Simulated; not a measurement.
The elements of this relaxed trial crystal are hidden behind letters.

```
lattice vectors (Å)
   3.3140    0.0000    0.0000
   0.0000    3.3140    0.0000
   0.0000    0.0000    4.2038
fractional positions
X 0.0000 0.5000 0.0000
X 0.5000 0.0000 0.0000
X 0.5000 0.5000 0.5000
Z 0.0000 0.0000 0.6730
Z 0.0000 0.0000 0.3270
```

Theory: DFT PBE, scalar-relativistic, plane waves, PAW. Cutoff 420 eV, Γ-centred 12×12×10 mesh (5-atom cell), Gaussian smearing of 0.10 eV, collinear spin.

```
Space group                                 : P4/mmm (No. 123)
Conventional cell                           : a = 3.314 Å, c = 4.204 Å
Volume per atom                             : 9.23 Å³
Density                                     : 6.47 g/cm³
Energy over the elements                    : +0.41 eV/atom
Gap on the 12×12×10 mesh of the 5-atom cell : 0 eV (a metal)
Net moment per atom                         : 0.47 μB
```

Energies are uncorrected and count from the elements' standard states at the same level.

Task: X is a d-block element of period 4 and Z is a p-block element of period 2. Which elements are they?

Result: X = Cr, Z = C, so the formula is Cr3C2. Density times volume gives a mean mass of 6.47 × 9.23/1.6605 = 36.0 u per atom, and this set has 36.0 u. Among the elements that the hints allow, noble gases aside, only these give it. Cr on a site of symmetry mmm has 4 C at 2.15 Å, 4 Cr at 2.34 Å and 4 Cr at 2.68 Å; around Cr on a site of symmetry 4/mmm lie 8 C at 2.45 Å and 8 Cr at 2.68 Å; around C lie 1 C at 1.45 Å, 4 Cr at 2.15 Å and 4 Cr at 2.45 Å.

Another magnetic order may lie lower. A structure relaxed within its symmetry needn't be a true minimum.

Wall times with 5 atoms in the input, where recorded: PBE single point, 8 s; PBE cell relaxation (3 runs), 19 s to 2.2 min each. They ran on one thread of Intel Xeon Platinum 8488C (Sapphire Rapids). Launch command: `dft run input.yaml --threads 1 --pin off --max-ram 2560MiB --backend cpu --events-out ev --progress --plain --runs-dir out`. The times give a sense of scale, and aren't a controlled comparison. The hosts were shared, and the program was a development build.
